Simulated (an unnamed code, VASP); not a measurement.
# MoS2: VASP beside the unnamed code

```
CELL_PARAMETERS angstrom
3.17561 0.00000 0.00000
-1.58780 2.75016 0.00000
0.00000 0.00000 24.52000
ATOMIC_POSITIONS crystal
S 0.66667 0.33333 0.31795
S 0.66667 0.33333 0.44363
Mo 0.33333 0.66667 0.38093
```

Alike in both runs: task single point; functional PBEsol; dispersion D3(BJ); k mesh 12 × 12 × 1; occupations gaussian, width 0.04 eV; no spin polarisation.

|  | VASP | unnamed code |
| --- | --- | --- |
| version | VASP 6.6.1 | unnamed code |
| potentials or method | VASP PAW PBE potentials, release 64 (S, Mo_sv) | scalar-relativistic, plane waves, PAW |
| plane-wave cutoff (eV) | 520 | 420 |
| valence electrons in the cell | 26 | 26 |

```csv
,VASP,unnamed code,unnamed code less VASP
gap on the k mesh at the Fermi level (eV),1.57,1.56,-0.012
least direct gap on the mesh (eV),1.67,1.67,-0.005
rms of the force components (eV/Å),0.052,0.051,-0.0005
```

Caveats: the PAW data sets were made with another functional, which shifts forces and pressure a little (VASP). As with any semilocal functional, this PBEsol gap is likely too small.

Time and hardware:

|  | VASP | unnamed code |
| --- | --- | --- |
| wall time | not given | 5.3 s |
| run on | 1 core | 2 threads |
| processor | Intel Xeon Platinum 8488C (Sapphire Rapids) | Intel Xeon Platinum 8488C (Sapphire Rapids) |
| launch command | `mpirun -np 1 vasp_std > vasp.out` | `dft run input.yaml --threads 2 --pin off --max-ram 5120MiB --backend cpu --events-out ev --progress --plain --runs-dir out` |

Each time is that of a single run on a host shared with other jobs, which can slow it. A run may also have computed things that aren't shown. The unnamed code was a development build.
